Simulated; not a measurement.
**Two states of VF₂**

```
CELL_PARAMETERS angstrom
4.93638 0.00000 0.00000
0.00000 4.93638 0.00000
0.00000 0.00000 3.24494
ATOMIC_POSITIONS crystal
V 0.00000 0.00000 0.00000
V 0.50000 0.50000 0.50000
F 0.30400 0.30400 0.00000
F 0.69600 0.69600 0.00000
F 0.80400 0.19600 0.50000
F 0.19600 0.80400 0.50000
```

Method: r2SCAN; PAW, plane waves to 500 eV, 5×5×7 Γ-centred mesh, fermi-dirac occupations (width 0.1 eV), atoms fixed.

State A: V1 up, V2 down (collinear spin). State B: V1 up, V2 up (collinear spin).

**Question.** Compare the two self-consistent states.

**Answer.** State B is lower by 1.2 meV an atom at zero smearing.

```csv
state,free energy (meV/atom),largest moment in a small sphere (μB),net moment (μB/cell),gap on mesh (eV),pressure (GPa),largest force (eV/Å)
A,1.2,2.31,0.00,2.16,-5.8,0.10
B,0.0,2.32,6.00,1.44,-5.7,0.09
```

Origin: a known structure type with other elements, at an estimated volume, so it need not be a known compound. Caveats: an odd or shifted mesh can miss the band edges, so this level's true gap may be smaller.

Timing: of two timed runs behind this (inputs of 6 atoms), the shorter took 65 s of wall time and the longer 68 s, on one thread of Intel Xeon Platinum 8375C (Ice Lake). The hosts were shared with other jobs. The program was a development build.
